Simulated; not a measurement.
Theory: DFT PBE, scalar-relativistic, plane waves, PAW. Settings: cutoff 420 eV, Γ-centred meshes spaced at most about 0.3 Å⁻¹, and about 0.25 Å⁻¹ or finer for metals (2π included), Gaussian smearing. No spin polarisation in the final relaxations.

All energies are static (0 K, no zero-point motion). All come from trial cells, and lower structures may exist.

Question: These unrelaxed guesses for KH4 are each relaxed within their symmetry. Order them by the energy at which they end, lowest first.
1.

```
K H
1.0
     2.21419   -2.35367    0.00000
     2.21419    2.35367    0.00000
     0.00000    0.00000    7.84657
K H
1 4
Direct
  0.00000 0.00000 0.50000
  0.50000 0.00000 0.68260
  0.00000 0.50000 0.31740
  0.50000 0.00000 0.31740
  0.00000 0.50000 0.68260
```

2.

```
K H
1.0
    -1.92503    1.92503    4.66246
     1.92503   -1.92503    4.66246
     1.92503    1.92503   -4.66246
K H
1 4
Direct
  0.00000 0.00000 0.00000
  0.38000 0.38000 0.00000
  0.62000 0.62000 0.00000
  0.75000 0.25000 0.50000
  0.25000 0.75000 0.50000
```

Answer: 1 (ends in Cmmm, 0 meV/atom), 2 (ends in I4/mmm, 278 meV/atom). Even the lowest end lies +0.42 eV/atom against the elements.

No dispersion correction is applied, so the spacing and binding between layers, chains or molecules are poorly described (Cmmm), and this can change margins and order among such cells. With hydrogen, zero-point motion can shift such differences by 10 meV/atom or more. A magnetic state wasn't ruled out in cells without spin, among them Cmmm, I4/mmm. Cells relaxed within their symmetry can be saddle points. Some candidate types were left out of the draw beforehand, so a known form may be missing.

Timing: of two of the runs behind this (PBE cell relaxation; inputs of 5 atoms), the shorter took 17 s of wall time and the longer 48 s, on one thread of Intel Xeon at 2.6 GHz (Ice Lake). Launch command: `dft run input.yaml --threads 1 --pin off --max-ram 2560MiB --backend cpu --events-out ev --progress --plain --runs-dir out`. The hosts were shared, and the program was a development build.
